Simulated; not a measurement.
CsBr (CsCl type), relaxed with r2SCAN, was run under altered settings. All numbers are computed, without spin polarisation but where a row says otherwise.

```
CELL_PARAMETERS angstrom
4.31938 0.00000 0.00000
0.00000 4.31938 0.00000
0.00000 0.00000 4.31938
ATOMIC_POSITIONS crystal
Cs 0.00000 0.00000 0.00000
Br 0.50000 0.50000 0.50000
```

The base run's other keys:
```yaml
kpoints:
  mp_grid: { grid: [4, 4, 4] }
hamiltonian:
  xc: r2scan
scf:
  occupations: { method: fixed }
  n_extra_bands: 4
```

It takes 6 iterations with 2103 plane waves at 500 eV and 10 k points, and leaves a mean stress of +0.05 GPa. The gap over this mesh is 5.202 eV. It ran on 4 threads of Arm Neoverse N1, on a shared host.

Outcomes, with energy and stress as changes against the base:
```tsv
setting	outcome	ΔF (meV/atom)	Δ mean stress (GPa)	gap on the mesh (eV)	iterations	wall time
kpoints.mp_grid.grid: [2, 2, 2]	converged	+69	+0.74	5.147	6	1.2 s
basis.ecutwfc: 500	converged	0.0	0.00	5.202	6	1.5 s
scf.occupations: cold 0.05	converged	0.0	0.00	5.202	6	1.5 s
accuracy: high	converged	0.0	0.00	5.202	8	2.2 s
scf.occupations: gaussian 0.05	converged	0.0	0.00	5.202	6	1.5 s
scf.n_extra_bands: 0	converged	0.0	0.00	5.202	6	1.4 s
hamiltonian.dispersion: rvv10	converged	–	-0.71	5.115	6	3 s
kpoints.mp_grid.shift: [0, 0, 0.5]	converged, warned	-0.3	0.00	5.559	6	1.7 s
basis.ecutwfc: 600	converged	-0.6	0.00	5.202	6	1.9 s
scf.mixing.ndim: 1	converged	0.0	0.00	5.202	16	2.1 s
basis.ecutwfc: 900	converged	-1.3	0.00	5.203	6	3.1 s
scf.occupations: cold 0.5	converged	0.0	0.00	5.202	5	1.4 s
scf.occupations: fermi_dirac 0.001	converged	0.0	0.00	5.202	6	1.5 s
basis.ecutwfc: 0	refused	–	–	–	–	0.22 s
```
A dash marks a value that wasn't obtained or can't be compared. Stress is positive in compression. Its mean hides that meshes of lower symmetry stress the axes unequally. The base took 1.5 s.

- kpoints.mp_grid.grid: [2, 2, 2]. The free energy moves by +69 meV an atom, the mean stress by +0.74 GPa and the gap on the mesh by -0.055 eV (to 5.147). The mesh is too coarse.
- hamiltonian.dispersion: rvv10. The mean stress moves by -0.71 GPa and the gap on the mesh by -0.088 eV (to 5.115).
- kpoints.mp_grid.shift: [0, 0, 0.5]. The free energy moves by -0.3 meV an atom, the mean stress by 0.00 GPa and the gap on the mesh by +0.357 eV (to 5.559). The mesh breaks the crystal's symmetry, so the stress, and any force that symmetry no longer fixes, lose it too. The gap changes mostly because other points are sampled; a mesh that misses a band edge overestimates it. Warned: symmetry narrowed by mesh.
- basis.ecutwfc: 900. 4945 plane waves in place of 2103. The free energy moves by -1.3 meV an atom, the mean stress by 0.00 GPa and the gap on the mesh by +0.001 eV (to 5.203). The base cutoff was converged to that degree.
- basis.ecutwfc: 0. It is rejected at once. Error: invalid value for `basis.ecutwfc`: must be finite and > 0; got 0 eV

Within 1 meV an atom, 0.1 GPa and 0.005 eV of the base stay: basis.ecutwfc: 500; scf.occupations: cold 0.05; accuracy: high; scf.occupations: gaussian 0.05; scf.n_extra_bands: 0; basis.ecutwfc: 600; scf.mixing.ndim: 1; scf.occupations: cold 0.5; scf.occupations: fermi_dirac 0.001.

Spin-orbit coupling is left out.
